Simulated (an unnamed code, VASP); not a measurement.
**One calculation of SiS2, two programs**

```
CELL_PARAMETERS angstrom
3.52788 0.00000 0.00000
-1.76394 3.05523 0.00000
0.00000 0.00000 29.86610
ATOMIC_POSITIONS crystal
Si 0.00000 0.00000 0.28685
S 0.00000 0.00000 0.35138
S 0.66667 0.33333 0.24725
```

Change from the starting cell: species swapped into a sheet of the AlSe2 type.

Alike in both runs: functional PBE; k mesh 12 × 12 × 1; occupations gaussian, width 0.01 eV; no spin polarisation.

The unnamed code relaxed the structure, and its values are those at the end. VASP's run is a single point on that final structure, the one shown.

|  | VASP | unnamed code |
| --- | --- | --- |
| version | VASP 6.6.1 | unnamed code |
| potentials or method | VASP PAW PBE potentials, release 64 (Si, S) | scalar-relativistic, plane waves, PAW |
| plane-wave cutoff (eV) | 520 | 420 |
| valence electrons in the cell | 16 | 16 |

```csv
,VASP,unnamed code,unnamed code less VASP
gap on the k mesh at the Fermi level (eV),0.09,0.10,+0.004
least direct gap on the mesh (eV),0.09,0.10,+0.004
rms of the force components (eV/Å),0.027,0.001,-0.0259
```

How long it took:

|  | unnamed code | VASP |
| --- | --- | --- |
| wall time | 52 s | not given |
| run on | 1 thread | 1 core |
| processor | Arm Neoverse V1 | Intel Xeon 6975P-C (Granite Rapids) |
| launch command | `dft run input.yaml --threads 1 --pin off --max-ram 2048MiB --backend cpu --events-out ev --progress --plain --runs-dir out` | `mpirun -np 1 vasp_std > vasp.out` |

Each run was timed once on a host shared with other jobs, which can slow it. The unnamed code's time covers its whole relaxation, of 5 steps. The unnamed code was a development build.
